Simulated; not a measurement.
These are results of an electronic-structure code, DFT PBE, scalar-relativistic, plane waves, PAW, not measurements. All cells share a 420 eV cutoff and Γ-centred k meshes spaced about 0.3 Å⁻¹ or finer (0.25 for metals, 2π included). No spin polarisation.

Relaxed structures of Ga₂As₅, with energies over the first row. Coordination counts As atoms around Ga (those within 1.25 times the shortest such distance or 1.15 times the sum of covalent radii, 1.27 where that leaves under three; a plus sign parts nearer from farther groups; a slash parts the counts of unlike sites).

```
#   form                                                         sites  V (Å³/atom)  coordination  ΔE (meV/atom)
1   P3m1  Ga 1a, 1b, 1b, 1c; As 1c, 1b, 1b, 1c, 1a, 1c, 1b, 1a, 1b, 1a         24.0          Ga 4              0
2  P-3m1                              Ga 2d, 2c; As 2c, 2d, 2c, 2d, 2d         24.4          Ga 4             57
3   R-3m                                          Ga 6c; As 6c, 3a, 6c         21.3        Ga 3+3             85
```

A further structure, relaxed alike:

```cif
data_structure
_symmetry_space_group_name_H-M 'P-3m1'
_symmetry_Int_Tables_number 164
_cell_length_a 3.9627
_cell_length_b 3.9627
_cell_length_c 25.8279
_cell_angle_alpha 90.000
_cell_angle_beta 90.000
_cell_angle_gamma 120.000
_cell_volume 351.24
loop_
_atom_site_label
_atom_site_type_symbol
_atom_site_symmetry_multiplicity
_atom_site_Wyckoff_symbol
_atom_site_fract_x
_atom_site_fract_y
_atom_site_fract_z
_atom_site_occupancy
Ga1 Ga 2 d 0.33333 0.66667 0.12443 1
Ga2 Ga 2 d 0.33333 0.66667 0.29316 1
As1 As 2 c 0.00000 0.00000 0.15432 1
As2 As 2 d 0.33333 0.66667 0.02274 1
As3 As 2 d 0.66667 0.33333 0.26259 1
As4 As 2 d 0.33333 0.66667 0.39582 1
As5 As 2 d 0.66667 0.33333 0.44392 1
```

Q: Place it among the others.

A: It is the highest, 106 meV/atom above row 1, with space group P-3m1 (No. 164) and 25.1 Å³/atom. Counting As atoms around Ga, this cell has Ga 3+1/4 and row 1 has Ga 4. This cell and row 1 both hold As–As nets. Ga on its first site is surrounded by 3 As at 2.41 Å and 1 As at 2.63 Å; Ga on its second site is surrounded by 3 As at 2.42 Å and 1 As at 2.65 Å; As on its first site has 3 Ga at 2.41 Å; around As on its second site lie 3 As at 2.57 Å and 1 Ga at 2.63 Å; 3 more sites not described.

The k mesh leaves some 4 meV/atom of noise in the energy of each metallic cell. Weakly bound directions are ill-defined at this level, which has no dispersion term (P3m1, P-3m1 at 24.4 Å³/atom, R-3m, P-3m1 at 25.1 Å³/atom), and this can change margins and order among such cells. In R-3m an odd number of electrons in the primitive cell allows no gap without spin; a larger cell or a magnetic state could open one. Cells relaxed within their symmetry can be saddle points.

Run times: 4 of the runs behind this (PBE cell relaxation; inputs of 7 to 14 atoms) took 6.9 to 20 min of wall time each, on one thread of AMD EPYC 7R43 (Zen 3). Launch command: `dft run input.yaml --threads 1 --pin off --max-ram 2560MiB --backend cpu --events-out ev --progress --plain --runs-dir out`. The hosts were shared, and the program was a development build.
